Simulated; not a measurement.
An ordered 4-atom cell of AlGaN2 on the wurtzite lattice (P3m1), relaxed with r2SCAN. The symmetry is P3m1 (No. 156, trigonal); conventional cell a = 3.143 Å, c = 5.093 Å, 10.90 Å³ an atom. Al has 4 N at 1.89–1.90 Å; Ga has 4 N at 1.93–1.96 Å; N has 1 Al at 1.89 Å and 3 Ga at 1.93 Å; N has 3 Al at 1.90 Å and 1 Ga at 1.96 Å.

The questions ask for values computed with an electronic-structure code on this geometry. (Calculated; non-magnetic; the phase may be known or hypothetical.)

(1) Is there a gap with r2SCAN, and of what kind?

(2) How does the gap change from r2SCAN to PBE (12×12×6)?

(3) What does HSE06 give for the gap (6×6×4 mesh)?

(4) What does PBE0 give for the gap (6×6×4 mesh)?

(5) What does G0W0@PBE with 130 empty bands, a screening cutoff of 120 eV and a 6×6×4 mesh give?

(6) Roughly how does the cost of the PBE0 run (6×6×4) compare with r2SCAN's (12×12×6)?

(7) Going by these computed values, what does each step up buy?

Answers

(1) The r2SCAN gap is direct at Γ: 3.39 eV.

(2) The PBE gap is direct at Γ: 2.90 eV. The gap differs by -0.49 eV from r2SCAN's.

(3) With HSE06 the gap is 4.21 eV and direct, at Γ. The gap differs by +0.82 eV from r2SCAN's.

(4) With PBE0 the gap is 4.92 eV and direct, at Γ. The gap differs by +1.53 eV from r2SCAN's.

(5) 4.26 eV (PBE's gap over the path plus the quasiparticle shift read on the mesh). Over the mesh points the PBE gap of 2.89 eV becomes a quasiparticle gap of 4.26 eV (direct at Γ), a change of +1.37 eV. Renormalisation factors Z lie between 0.76 and 0.83. G0W0 values are finite-basis, finite-mesh values.

(6) About 5 times as much (3 core-minutes against 40 core-seconds, on 2 threads of Arm Neoverse N1, with other jobs on the host).

(7) r2SCAN covers 38 % of the step from PBE to HSE06, while HSE06 needs about 5 times r2SCAN's cost (on a coarser mesh). Among these functionals the gap stays direct.

The meshes of the hybrids are coarse, so their gaps aren't converged to the digits shown.

With a shallow d shell on the cation, G0W0 converges slowly in bands and cutoff, so these values are in doubt.
